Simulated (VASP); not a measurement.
# C₆H₆O: relaxation of the atoms

C₆H₆O, molecule in box, 13 atoms in the cell. PBE; PAW potentials O, C, H (PBE set).

## Input

INCAR:
```
GGA = PE ; PREC = Accurate
ENCUT = 500 ; EDIFF = 1E-6
ISMEAR = 0 ; SIGMA = 0.02
LREAL = F ; LASPH = T
ALGO = Normal ; NELM = 100
IBRION = 2 ; NSW = 80
EDIFFG = -0.01 ; ISIF = 2
NCORE = 2 ; LWAVE = F
LCHARG = F
```

KPOINTS:
```
k-points
0
Gamma
  1 1 1
```

POSCAR:
```
H6C6O
1.0
   14.0000000000      0.0000000000      0.0000000000
    0.0000000000     13.0000000000      0.0000000000
    0.0000000000      0.0000000000      9.0000000000
O C H
1 6 6
Direct
    0.3276980000      0.4965020000      0.5009290000
    0.4213660000      0.4979370000      0.4995210000
    0.4670560000      0.5920490000      0.4980770000
    0.5742970000      0.5944650000      0.4992160000
    0.6202740000      0.5009500000      0.4976550000
    0.5716250000      0.4088910000      0.4994700000
    0.4738540000      0.4059600000      0.5000540000
    0.3038980000      0.4308470000      0.4988770000
    0.4294680000      0.6646810000      0.5043000000
    0.6068080000      0.6668420000      0.5022270000
    0.6970440000      0.5028710000      0.5019610000
    0.6130240000      0.3366410000      0.5014890000
    0.4316900000      0.3343540000      0.4978670000
```

Commands:
```
cat potpaw_PBE.64/O/POTCAR potpaw_PBE.64/C/POTCAR potpaw_PBE.64/H/POTCAR > POTCAR
mpirun -np 4 vasp_gam > vasp.out
```

## Result

- Ionic steps: 35
- SCF steps in all: 291

Ionic steps:

| Step | Energy (eV) | Largest force (eV/A) | SCF steps |
|---|---|---|---|
| 1 | -82.21798 | 4.9727 | 26 |
| 2 | -77.50119 | 31.6160 | 20 |
| 3 | -82.65061 | 1.2025 | 21 |
| 4 | -82.65593 | 1.1292 | 6 |
| 5 | -82.54701 | 2.8170 | 18 |
| 6 | -82.68781 | 0.4343 | 17 |
| 7 | -82.68907 | 0.9471 | 14 |
| 8 | -82.69636 | 0.3330 | 13 |
| 9 | -82.70325 | 0.3252 | 15 |
| 10 | -82.70339 | 0.2692 | 5 |
| 26 | -82.71365 | 0.0602 | 5 |
| 27 | -82.71376 | 0.0355 | 3 |
| 28 | -82.71384 | 0.0520 | 5 |
| 29 | -82.71388 | 0.0181 | 3 |
| 30 | -82.71389 | 0.0286 | 3 |
| 31 | -82.71393 | 0.0194 | 3 |
| 32 | -82.71395 | 0.0318 | 3 |
| 33 | -82.71399 | 0.0161 | 3 |
| 34 | -82.71400 | 0.0178 | 3 |
| 35 | -82.71402 | 0.0088 | 3 |

VASP 6.6.1 took 512 s on 4 cores (Intel Xeon 6975P-C (Granite Rapids)), a shared host.
